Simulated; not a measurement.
**CuF: a single-point run**

Wanted: a converged single-point run for CuF, and a check of what comes out. The structure is shown as the input types it. The cell is built on a prototype (zincblende) and needn't be the phase found in nature.

Method: density functional or hybrid calculation with the settings of its input, plane waves (as first typed).

2 further runs of the same task are left out: 1 for a known fault of the program, 1 that didn't finish.

## (1) Starting point

It takes space group F-43m (No. 216, cubic). Conventional cell: a = 4.780 Å, b = 4.780 Å, c = 4.780 Å, α = 90.00°, β = 90.00°, γ = 90.00°. Cu (site symmetry -43m) is surrounded by 4 F at 2.07 Å. Around F (site symmetry -43m) lie 4 Cu at 2.07 Å.

Coordinates:

```
CELL_PARAMETERS angstrom
0.00000 2.38992 2.38992
2.38992 0.00000 2.38992
2.38992 2.38992 0.00000
ATOMIC_POSITIONS crystal
Cu 0.00000 0.00000 0.00000
F 0.25000 0.25000 0.25000
```

## (2) The run

Contents of input.yaml:

```yaml
crystal:
  lattice:
    - [0.0, 2.3899233603, 2.3899233603]
    - [2.3899233603, 0.0, 2.3899233603]
    - [2.3899233603, 2.3899233603, 0.0]
  atoms:
    - { symbol: Cu, position: [0.0, 0.0, 0.0] }
    - { symbol: F, position: [0.25, 0.25, 0.25] }
kpoints:
  mp_grid: { grid: [6, 6, 6] }
hamiltonian:
  xc: pbe
scf:
  occupations: { method: fermi_dirac, width: 0.02 }
  n_extra_bands: 4
  max_iter: 62
output:
  forces: true
  stress: true
  eigenvalues: true
basis:
  ecutrho_ratio: 1
```

On the command line:

```console
dft run input.yaml --threads 4 --pin off --max-ram 3686MiB --backend cpu --events-out ev --progress --plain --runs-dir out
```

Q: Will this input give a usable result? If not, why, and what should change?

The run converged and reported no error, with warnings (cutoff below recommended). It gives a pressure of 46 GPa, which is large; a structure far from rest gives such values too, whatever the setting.

Look at the input: basis.ecutrho_ratio is 1. The density cutoff must be at least four times the energy cutoff of the waves.

To check: delete basis.ecutrho_ratio (the default then holds).

Run times: of two timed runs behind this (inputs of 2 atoms), the shorter took 0.39 s of wall time and the longer 0.49 s, on 4 threads of Arm Neoverse V1. Of these: PBE single point, 0.49 s. The hosts were shared, and the program was a development build.
